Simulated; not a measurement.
The calculation used DFT PBE, scalar-relativistic, plane waves, PAW. All cells share a 420 eV cutoff and Γ-centred k meshes spaced at most about 0.3 Å⁻¹ (about 0.25 or finer for metals, 2π included). No spin polarisation in the final relaxations.

Each of these unrelaxed guesses is relaxed in cell and atoms within its symmetry. A guess keeps its type if space group and coordination stay and the shape of the cell changes little (axis ratios within about 15 %, angles within 6°); the volume may change.

1. Ga4Sb3As

```
Ga Sb As
1.0
     4.05331    0.00000    0.00000
     0.00000    4.05331    0.00000
     0.00000    0.00000   11.46449
Ga Sb As
4 3 1
Direct
  0.50000 0.00000 0.62500
  0.00000 0.50000 0.87500
  0.50000 0.00000 0.12500
  0.00000 0.50000 0.37500
  0.50000 0.50000 0.25000
  0.00000 0.00000 0.50000
  0.50000 0.50000 0.75000
  0.00000 0.00000 0.00000
```

2. Ta3N

```
Ta N
1.0
     4.39548    0.00000    0.00000
    -2.19774    3.80660    0.00000
     0.00000    0.00000    4.45407
Ta N
3 1
Direct
  0.63094 0.00000 0.50000
  0.00000 0.63094 0.50000
  0.36906 0.36906 0.50000
  0.00000 0.00000 0.50000
```

3. HfSi2B2

```
Hf Si B
1.0
     3.47212    0.00000    0.00000
    -1.73606    3.00694    0.00000
     0.00000    0.00000    6.77856
Hf Si B
1 2 2
Direct
  0.00000 0.00000 0.00000
  0.00000 0.00000 0.63645
  0.00000 0.00000 0.36355
  0.33333 0.66667 0.00000
  0.66667 0.33333 0.00000
```

4. Ge5As

```
Ge As
1.0
     0.00000    3.95261    3.95261
     3.95261    0.00000    3.95261
     3.95261    3.95261    0.00000
Ge As
5 1
Cartesian
  6.9250 4.9328 4.9328
  6.9250 6.9250 6.9250
  1.9763 1.9763 1.9763
  4.9328 4.9328 6.9250
  4.9328 6.9250 4.9328
  3.9526 3.9526 3.9526
```

5. LaLu2O

```
La Lu O
1.0
     2.17867   -3.74993    0.00000
     2.17867    3.74993    0.00000
     0.00000    0.00000    5.42017
La Lu O
1 2 1
Direct
  0.50000 0.50000 0.50000
  0.83400 0.16600 0.50000
  0.16600 0.83400 0.50000
  0.50000 0.50000 0.00000
```

Problem. Which keep their type?

Solution. Guesses 1, 3 and 4 keep their type.

| guess | kept | start group | end group | V start (Å³/atom) | V end | b/a and c/a, end over start | nearest neighbours start | nearest neighbours end |
| --- | --- | --- | --- | --- | --- | --- | --- | --- |
| 1 | yes | P-4m2 | P-4m2 | 23.5 | 28.4 | 1.00, 1.00 | As 4, Ga 4, Sb 4 | As 4, Ga 4, Sb 4 |
| 2 | no | P-62m | P-62m | 18.6 | 17.8 | 1.00, 0.52 | N 3, Ta 1 | N 3, Ta 1 |
| 3 | yes | P6/mmm | P6/mmm | 14.2 | 20.2 | 1.00, 1.00 | B 6, Hf 6, Si 1 | B 6, Hf 6, Si 1 |
| 4 | yes | F-43m | F-43m | 20.6 | 20.1 | 1.00, 1.00 | As 16, Ge 6/16 | As 16, Ge 6/16 |
| 5 | no | Cmmm | P6/mmm | 22.1 | 36.4 | - | La 8, Lu 6, O 2 | La 2, Lu 6, O 2 |

Neighbours count within 15 % of an atom's shortest distance; end groups are read at 0.02 Å (0.05 Å in metals).

These runs have no spin–orbit coupling, which can matter for Hf, Sb and Ta. In LaLu2O P6/mmm an odd number of electrons in the primitive cell allows no gap without spin; a larger cell or a magnetic state could open one. A magnetic state wasn't ruled out in cells without spin, among them Ge5As F-43m, LaLu2O P6/mmm. Cells relaxed within their symmetry can be saddle points.

In counts of neighbours, a slash parts the counts of unlike sites.

Time and hardware: 5 of the runs behind this (PBE cell relaxation; inputs of 4 to 8 atoms) needed 27 s to 4.3 min of wall time each (median 1.8 min), on one thread of Intel Xeon Platinum 8488C (Sapphire Rapids). Launch command: `dft run input.yaml --threads 1 --pin off --max-ram 2560MiB --backend cpu --events-out ev --progress --plain --runs-dir out`. The hosts were shared, so the times are rough. The program was a development build.
